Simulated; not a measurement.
Method: DFT PBE, scalar-relativistic, plane waves, PAW. All cells share a 420 eV cutoff and Γ-centred k meshes spaced about 0.3 Å⁻¹ or finer (0.25 for metals, 2π included). Collinear spin in cells that started with moments and kept them past the coarse steps, no spin elsewhere.

Temperature and zero-point effects are left out. All come from trial cells, and lower structures may exist.

**Question.** Which of these relaxed structures of Hf2Pd2Se2Br2O3 is the lowest in energy?
A.

```xyz
11
Lattice="5.5739 0.0000 0.0000 1.5339 5.3935 0.0000 2.2334 0.7331 8.3165" Properties=species:S:1:pos:R:3 pbc="T T T"
Hf    5.3006    4.8523    8.1265
Hf    4.0407    1.2744    0.1900
Pd    3.9037    0.3666    4.1582
Pd    1.1167    0.3666    4.1582
Se    6.8479    5.8105    6.2098
Se    2.4934    0.3162    2.1067
Br    4.6706    3.0633    4.1582
Br    1.8837    3.0633    4.1582
O     4.6060    3.0356    0.6569
O     4.7353    3.0911    7.6596
O     0.0000    0.0000    0.0000
```

B.

```xyz
11
Lattice="5.5482 0.0000 0.0000 -2.7741 4.8049 0.0000 0.0000 0.0000 9.3241" Properties=species:S:1:pos:R:3 pbc="T T T"
Hf    0.0000    3.2033    1.0760
Hf    2.7741    1.6016    8.2481
Pd    0.0000    0.0000    6.9936
Pd    0.0000    0.0000    2.3305
Se    0.0000    0.0000    0.0000
Se    0.0000    0.0000    4.6621
Br    0.0000    3.2033    6.4219
Br    2.7741    1.6016    2.9022
O     2.7741    0.0000    0.0000
O    -1.3871    2.4025    0.0000
O     1.3871    2.4025    0.0000
```

C.

```xyz
11
Lattice="5.7590 0.0000 0.0000 -2.8795 4.9874 0.0000 0.0000 0.0000 8.5255" Properties=species:S:1:pos:R:3 pbc="T T T"
Hf    0.0000    3.3250    4.6209
Hf    2.8795    1.6625    4.6209
Pd    0.0000    3.3250    1.0981
Pd    2.8795    1.6625    1.0981
Se    0.0000    3.3250    7.2955
Se    2.8795    1.6625    7.2955
Br    0.0000    0.0000    1.1846
Br    0.0000    0.0000    5.5743
O     2.8795    0.0000    3.6628
O    -1.4397    2.4937    3.6628
O     1.4397    2.4937    3.6628
```

**Answer.** A. It has space group P-1 (No. 2); the next, C, with space group P6mm (No. 183), lies 104 meV/atom higher. Largest moments: A no spin, C 0.4 μB, B no spin. Counting Br, O or Se atoms around Hf and Pd (for each partner element, those within 1.25 times its shortest distance or 1.15 times the sum of covalent radii, where it is the nearest in units of that sum or under 1.3; a plus sign parts groups by distance over the sum of covalent radii; a slash parts the counts of unlike sites), the lowest has Hf 5, Pd 2+2+2/4+2 and the next has Hf 3+1+3, Pd 1+3.

These runs have no spin–orbit coupling, which can matter for Hf. The magnetic state reached may not be the lowest. Cells relaxed within their symmetry can be saddle points. Some candidate types were left out of the draw beforehand, so a known form may be missing.

Time and hardware: 6 of the runs behind this (inputs of 11 atoms; 1 unconverged or failed) lasted 2.1 to 26 min of wall time each (median 4.5 min), on one thread of Arm Neoverse V1. Launch command: `dft run input.yaml --threads 1 --pin off --max-ram 2560MiB --backend cpu --events-out ev --progress --plain --runs-dir out`. The hosts were shared, so the times are rough. The program was a development build.
